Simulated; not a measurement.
This trial cell of KH2Cl3 was written down by chemical analogy (R-3m, No. 166). Its size is a guess.

```
K H Cl
1.0
     2.80000    1.61658    4.83333
    -2.80000    1.61658    4.83333
     0.00000   -3.23316    4.83333
K H Cl
1 2 3
Direct
  0.00000 0.00000 0.00000
  0.38300 0.38300 0.38300
  0.61700 0.61700 0.61700
  0.29000 0.29000 0.29000
  0.71000 0.71000 0.71000
  0.50000 0.50000 0.50000
```

Theory: DFT PBE, scalar-relativistic, plane waves, PAW. Cutoff 420 eV, Gaussian smearing, Γ-centred meshes. Cell and atoms relax first on a coarse mesh, the cell is then made exact in the group found at 0.06 to 0.08 Å, and last on a converged mesh; the steps can't lower the symmetry of their start. No spin polarisation.

A guess keeps its type if space group and coordination stay and the shape of the cell changes little (axis ratios within about 15 %, angles within 6°); the volume may change.

**Question.** Will the relaxed cell still be of the starting type?

**Answer.** It keeps its type. The symmetry stays R-3m (No. 166). The volume per atom grows by 17.3 %, from 21.9 to 25.7 Å³. The shortest distance goes from 1.35 Å (H–Cl) to 1.39 Å (H–Cl). The ratio c/a of the conventional cell changes by a factor of 1.02. Counting neighbours within 15 % of an atom's shortest distance, the start has Cl 1/2, H 1, K 12 and the end Cl 1/2, H 1, K 12.

The last run used a 6×6×6 mesh for its 6-atom cell and Gaussian smearing of 0.02 eV. No dispersion correction is applied, so the spacing and binding between layers, chains or molecules are poorly described. Symmetry constrained the relaxation, so the result can be a saddle point. Another cell of the same search, in Imm2, lies 74 meV/atom lower, so this cell isn't the stable form at this level.

In counts of neighbours, a slash parts the counts of unlike sites.

Timing: 3 of the runs behind this (PBE cell relaxation; inputs of 6 atoms) needed 6.1 to 83 s of wall time each, on one thread of Intel Xeon Platinum 8488C (Sapphire Rapids). Launch command: `dft run input.yaml --threads 1 --pin off --max-ram 2560MiB --backend cpu --events-out ev --progress --plain --runs-dir out`. The hosts were shared, and the program was a development build.
